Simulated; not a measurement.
## Forms of Sb2Te4O: one energy to predict

These are results of an electronic-structure code, DFT PBE, scalar-relativistic, plane waves, PAW, not measurements. All cells share a 420 eV cutoff and Γ-centred k meshes spaced about 0.3 Å⁻¹ or finer (0.25 for metals, 2π included). No spin polarisation.

Temperature and zero-point effects are left out. Rows are sorted by volume; energies count from the lowest form computed. Coordination counts Sb or Te atoms around O (for each partner element, those within 1.25 times its shortest distance or 1.15 times the sum of covalent radii, where it is the nearest in units of that sum or under 1.3; the shortest distance is added where it is long for a bond).

| row | form | source | atoms | coordination | V (Å³/atom) | gap on mesh (eV) | ΔE (meV/atom) |
| --- | --- | --- | --- | --- | --- | --- | --- |
| 1 | R-3m | invented | 7 | O 6 from 2.7 Å | 27.1 | 0 | 142 |
| 2 | C2/m | invented | 7 | O 4 | 27.5 | 0 | ? |
| 3 | P6/mmm | invented | 7 | O 2 | 29.2 | 0 | 174 |
| 4 | I4/mmm | invented | 7 | O 4 | 31.0 | 0 | 122 |
| 5 | P4/mmm | invented | 7 | O 4 | 31.6 | 0 | 121 |
| 6 | C2/m | invented | 7 | O 2 | 37.3 | 0 | 0 |

The cell of row 2:

```
Sb Te O
1.0
     3.29022   -3.21151    0.00000
     3.29022    3.21151    0.00000
    -3.03944    0.00000    9.11449
Sb Te O
2 4 1
Direct
  0.44082 0.44082 0.71035
  0.55918 0.55918 0.28965
  0.00000 0.50000 0.00000
  0.17412 0.17412 0.37852
  0.50000 0.00000 0.00000
  0.82588 0.82588 0.62148
  0.00000 0.00000 0.00000
```

**Question.** How far above the lowest form does the open row lie?

**Answer.** 164 meV/atom, which puts it above row 1 and below row 3. Counting Sb or Te atoms around O, row 2 has O 4 and the lowest form (row 6) has O 2. The lowest form (row 6) holds Te–Te pairs (shortest 2.72 Å); in row 2 the shortest Te–Te distance is 3.21 Å, near bonding range too.

An observed structure of this formula, if there is one, may be missing.

The k mesh leaves some 4 meV/atom of noise in the energy of each metallic cell. No dispersion correction is applied, so the spacing and binding between layers, chains or molecules are poorly described (C2/m at 37.3 Å³/atom, P4/mmm, I4/mmm), and this can change margins and order among such cells. Spin–orbit coupling, which can matter for Sb and Te, is left out. Cells relaxed within their symmetry can be saddle points. Some structure types and database cells were kept out of the candidates from the start, so a known form may be missing.

Wall times, where recorded: PBE cell relaxation (12 runs, 7 atoms), 12 s to 7.2 min each on one thread; PBE phonon run, 22 min on 3 threads. They ran on Intel Xeon 6975P-C (Granite Rapids). Launch command of the longest: `dft run input.yaml --threads 3 --pin off --max-ram 7680MiB --backend cpu --events-out ev --progress --plain --runs-dir out`. The times give a sense of scale, and aren't a controlled comparison. The hosts were shared, so the times are rough. The program was a development build.
